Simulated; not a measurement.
Ru2Pt: stable or not

The cell was found from a structure generator's guess, not taken from experiment.

Theory: DFT PBE, scalar-relativistic, plane waves, PAW. Cutoff 420 eV, Γ-centred 18×18×8 mesh (3-atom cell), Gaussian smearing of 0.10 eV, no spin polarisation.

```xyz
3
Lattice="2.7271 0.0000 0.0000 -1.3636 2.3617 0.0000 0.0000 0.0000 6.7270" Properties=species:S:1:pos:R:3 pbc="T T T"
Ru    0.0000    1.5745    2.3354
Ru    1.3636    0.7872    4.3916
Pt    0.0000    0.0000    0.0000
```

Energies over the elements count from the elements' standard structures at the same level, with no fitted energy shifts.

Q: These tests were run: energy against the elements; random kick, then relaxation without symmetry; phonons at Γ. What do they show?

A:

```tsv
test	result
energy against the elements	+0.03 eV/atom
random kick, then relaxation without symmetry	returns
phonons at Γ	lowest optical mode 79 cm⁻¹
```

It fails none of these tests outright. Other phases of the system weren't compared here, so this isn't yet thermodynamic stability. Phonons away from Γ weren't computed. Undecided within the accuracy: energy against the elements.

The k mesh leaves some 4 meV/atom of noise in the energy of each metallic cell. Spin–orbit coupling, which can matter for Pt, is left out. The kick test ran on a coarse mesh. The run for the phonons used an 18×18×8 k mesh and Fermi–Dirac smearing of 0.15 eV.

Wall-clock times, where recorded: PBE single point (2 runs, 3 atoms), 1.7 to 5.9 s each; PBE cell relaxation (2 runs, 3 atoms), 28 to 72 s each; PBE phonon run, 11 min. They ran on one thread of Intel Xeon Platinum 8488C (Sapphire Rapids). This isn't a like-for-like benchmark. The hosts were shared, and the program was a development build.
